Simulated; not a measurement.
**Settings compared: NiO**

Input:

```yaml
crystal:
  lattice:
    - [0.0, 2.13006627, 2.13006627]
    - [2.13006627, 0.0, 2.13006627]
    - [2.13006627, 2.13006627, 0.0]
  atoms:
    - { symbol: Ni, position: [0.0, 0.0, 0.0], spin: 1.7 }
    - { symbol: O, position: [0.5, 0.5, 0.5], spin: 0.3 }
kpoints:
  mp_grid: { grid: [7, 7, 7], shift: [0, 0, 0] }
magnetization:
  spin_polarized: true
scf:
  occupations: { method: fermi_dirac }
hamiltonian:
  pseudopotentials: { kind: paw }
  xc: pbe
  hubbard:
    projectors: all-electron-ortho-atomic
    sites: [{ species: Ni, l: d, u_eff: 2.51 }]
basis:
  ecutwfc: 420
output:
  forces: true
  stress: true
  eigenvalues: true
  write_density: true
  write_potential: true
  elf: true
  volumetric_format: npy
```

Launch command:

```bash
dft run input.yaml --threads 1 --pin off --max-ram 2560MiB --backend cpu --events-out ev --progress --plain --runs-dir out
```

Origin of the cell: a known structure type with other elements, at an estimated volume, so it need not be a known compound.

The smearing width isn't typed, so it takes its default of 0.1 eV.

Output of this run (shortened):

```
Ni: projections on atomic orbitals take those of the free atom [Ne] 3s2 3p6 3d8 4s2, of charge +0.00 (hamiltonian.pseudopotentials.projection_atoms); the dataset's partial waves leave at most […]
O: projections on atomic orbitals take those of the free atom [He] 2s2 2p4, of charge +0.00 (hamiltonian.pseudopotentials.projection_atoms); the dataset's partial waves leave at most 1.9e-8 o […]
Pseudopotentials: kind: paw
Pseudopotential: Ni, paw, valence charge 18, recommended cutoff 420 eV (normal), Ni.paw
Pseudopotential: O, paw, valence charge 6, recommended cutoff 420 eV (normal), O.paw
Functional definition: PBE
  exchange = pbe_x(kappa = kappa, mu = beta*pi^2/3)
  correlation = pbe_c(beta = beta)
Crystal: 2 atoms, lattice volume = 19.329 Å³
Basis set: ecut = 420 eV, 339 PW (Γ), exchange–correlation on 48×48×48 points (8 copies of the dense FFT grid, shifted against one another)
Bands: 17, of which v1, the nominal top of the filled ones, is band 12 counted from 1 (11 counted from 0)
Symmetry: 48 space group operations
[… 8 lines left out …]
Initial density: superposition of atomic densities (chi_scale 0.1, normalization cell, long waves kept (reshape's long-wave potential 0.00 eV rms))
Starting moments: Σ|m| = 2 μB on 2 of 2 sites
Functional: x = pbe(κ = 0.804, μ = 0.219515), c = pbe(β = 0.066725)
SCF iter   1: F=—  HF=-6408.228870 eV  Δρ=3.76e-1  dr2=3.52e1  dr2_m=3.85e0  M=0.520 μB ∫|m|=0.531 μB
SCF iter   2: F=—  HF=-6404.470176 eV  Δρ=8.57e-2  dr2=9.31e-1  dr2_m=1.94e-1  M=1.547 μB ∫|m|=1.550 μB
SCF iter   3: F=—  HF=-6404.435464 eV  Δρ=5.48e-2  dr2=1.55e-1  dr2_m=1.30e-1  M=1.555 μB ∫|m|=1.559 μB
SCF iter   4: F=—  HF=-6404.625532 eV  Δρ=2.21e-2  dr2=1.86e-2  dr2_m=6.32e-2  M=1.721 μB ∫|m|=1.728 μB
SCF iter   5: F=—  HF=-6404.813740 eV  Δρ=3.79e-2  dr2=1.56e-1  dr2_m=9.13e-2  M=1.914 μB ∫|m|=1.923 μB
[… 12 lines left out …]
SCF iter  18: F=—  HF=-6405.225247 eV  Δρ=5.58e-4  dr2=2.80e-6  dr2_m=4.44e-5  M=1.998 μB ∫|m|=2.009 μB
SCF iter  19: F=—  HF=-6405.225426 eV  Δρ=2.66e-4  dr2=1.05e-5  dr2_m=3.19e-6  M=1.998 μB ∫|m|=2.009 μB
SCF iter  20: F=—  HF=-6405.225429 eV  Δρ=2.30e-4  dr2=2.23e-5  dr2_m=2.90e-7  M=1.998 μB ∫|m|=2.009 μB
SCF iter  21: F=-6405.225425 eV  HF=-6405.225425 eV  Δρ=2.96e-5  dr2=3.88e-8  dr2_m=8.05e-8  M=1.998 μB ∫|m|=2.009 μB
SCF iter  22: F=-6405.225425 eV  HF=-6405.225425 eV  Δρ=1.14e-5  dr2=1.33e-8  dr2_m=7.62e-9  M=1.998 μB ∫|m|=2.009 μB
SCF 1 converged in 22 iterations: F = -6405.225425 eV  dr2 = 1.33e-8
SCF converged after 22 iterations
Magnetization: 1.9983 μB (12.9992 up, 11.0008 down)
Absolute magnetization: 2.0082 μB (∫|ρ↑−ρ↓|, with the PAW one-centre terms)
Spin contamination: 0.0019 ħ² per cell (⟨S²⟩ above its minimum at these occupations)
Per-site moments (μB) at R_I (Å): [(1.653132, 0.878652), (0.281845, 0.878652)]
Free energy (F): -6405.225425 eV
Harris-Foulkes:  -6405.225425 eV  (|F-HF|=1.17e-8)
Internal energy: -6405.224448 eV  (E = F + TS)
E sigma→0 (E₀):  -6405.224937 eV
Entropy (-TS):   -0.000977 eV (-0.488 meV/atom)
Fermi energy:    13.239555 eV
--- Per-component energies (eV) ---
  E_band       = -365.470239
  E_kinetic    = 448.951114
  E_local      = -4092.731843  (includes V_loc(G=0)·N_el)
  E_nonlocal   = 691.244939
  E_hartree    = 1680.282111
  E_xc         = -155.403311
  E_vxc        = -199.269435  (∫ρ·V_xc dr)
  E_hubbard    = 0.390566  (on-site DFT+U / exact-exchange correction)
  E_vhub       = -9.665461  (the Hubbard potential's part of the band-sum identity)
  E_paw        = -1790.646952  (= ΣΔE_a)
  E_vpaw       = -564.571745  (= ΣTr[D̂ρ^β])
  E_aug_tail   = 0.003090  (compensation charges beyond the density's cutoff)
  E_ewald      = -3187.314162
  E_smearing   = -0.000977  (= −TS)
  Σ components = -6405.225425   (vs F -6405.225425, Δ=0.00e0)
--- Forces (eV/Å), atoms counted from 1 ---
  atom   1  Ni    -0.000000     0.000000     0.000000
  atom   2  O      0.000000    -0.000000     0.000000
  max |Σ_I F_I| component: 0.0 eV/Å
--- Stress (GPa, compression-positive) ---
       -1.844261       0.000000      -0.000000
        0.000000      -1.844261       0.000000
       -0.000000       0.000000      -1.844261
  P = ⅓ Tr σ = -1.8443 GPa (-18.443 kbar)
Occupation matrices written to <dir>
```

The same input was run again with these changes:

1. `scf.occupations.method` fermi_dirac → tetrahedron_uncorrected
2. `kpoints.mp_grid.shift` [0, 0, 0] → [0.5, 0.5, 0.5]; `scf.occupations.method` fermi_dirac → cold; `scf.occupations.width` default → 0.15
3. `crystal.symmetry` default → { detect: false }; `basis.ecutwfc` 420 → "33.1 Ry"; `hamiltonian.pseudopotentials` { kind: paw } → { kind: nc }
4. `scf.n_extra_bands` default → 0; `scf.occupations` { method: fermi_dirac } → { method: fermi_dirac, width: 0.3 }; `scf.max_iter` default → 80

| run | end | SCF iterations | P (GPa) | max force component (eV/Å) | moment (μB) | ΔE(σ→0) (meV/atom) |
| --- | --- | --- | --- | --- | --- | --- |
| base | converged | 22 | -1.84 | 0.000 | 2.00 | 0 |
| 1 | converged | 17 | -1.83 | 0.000 | 2.00 | -0.16 |
| 2 | converged | 27 | -1.83 | 0.000 | 2.00 | -0.34 |
| 3 | converged | 18 | -59.56 | 0.000 | 1.85 | – |
| 4 | input refused | 0 | – | – | – | – |

Energies are compared only where functional, datasets, charge and starting cell are the same.

Caveats of the base run: one start, so the magnetic state may not be the lowest.

Run 2: the k mesh keeps only part of the crystal's symmetry.
Run 3: the cutoff lies below the datasets' advice; the k mesh is coarse if the cell is a metal.

Time of the base run: 5.4 s of wall time on 1 CPU thread(s) of a shared host, from the program's own first density.
